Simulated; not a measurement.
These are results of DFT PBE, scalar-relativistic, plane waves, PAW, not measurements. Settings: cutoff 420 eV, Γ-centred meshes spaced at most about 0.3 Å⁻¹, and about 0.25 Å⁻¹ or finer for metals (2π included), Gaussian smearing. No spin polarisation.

Temperature and zero-point effects are left out.

Two relaxed structures of In3As:

A.

```
CELL_PARAMETERS angstrom
0.00000 3.72756 3.72756
3.72756 0.00000 3.72756
3.72756 3.72756 0.00000
ATOMIC_POSITIONS crystal
In 0.50000 0.50000 0.50000
In 0.25000 0.25000 0.25000
In 0.75000 0.75000 0.75000
As 0.00000 0.00000 0.00000
```

B.

```
CELL_PARAMETERS angstrom
-2.77821 2.77821 3.31969
2.77821 -2.77821 3.31969
2.77821 2.77821 -3.31969
ATOMIC_POSITIONS crystal
In 0.50000 0.50000 0.00000
In 0.75000 0.25000 0.50000
In 0.25000 0.75000 0.50000
As 0.00000 0.00000 0.00000
```

Problem. Which would you expect to be lower, and how large is the difference?

Solution. B is lower, by 7 meV/atom. A has the BiF3 (D0_3) type, space group Fm-3m (No. 225), 25.9 Å³/atom and no gap on its mesh; B has space group I4/mmm (No. 139), 25.6 Å³/atom and no gap. Counting In atoms around As (those within 1.25 times the shortest such distance or 1.15 times the sum of covalent radii; a plus sign parts nearer from farther groups; the shortest distance is added where it is long for a bond), A has As 8+6 from 3.2 Å and B has As 10+4 from 3.2 Å. Even the lower one lies +0.09 eV/atom against the reference forms of the elements (uncorrected), so neither is stable at this level. Both come from invented guesses. The lowest form computed isn't among them: it has the Ni3Sn (D0_19) type, space group P6_3/mmc (No. 194), 25.9 Å³/atom and lies 38 meV/atom below the best shown.

For metals, differences of a few meV/atom aren't resolved. Cells relaxed within their symmetry can be saddle points. Some structure types and database cells were kept out of the candidates from the start, so a known form may be missing.
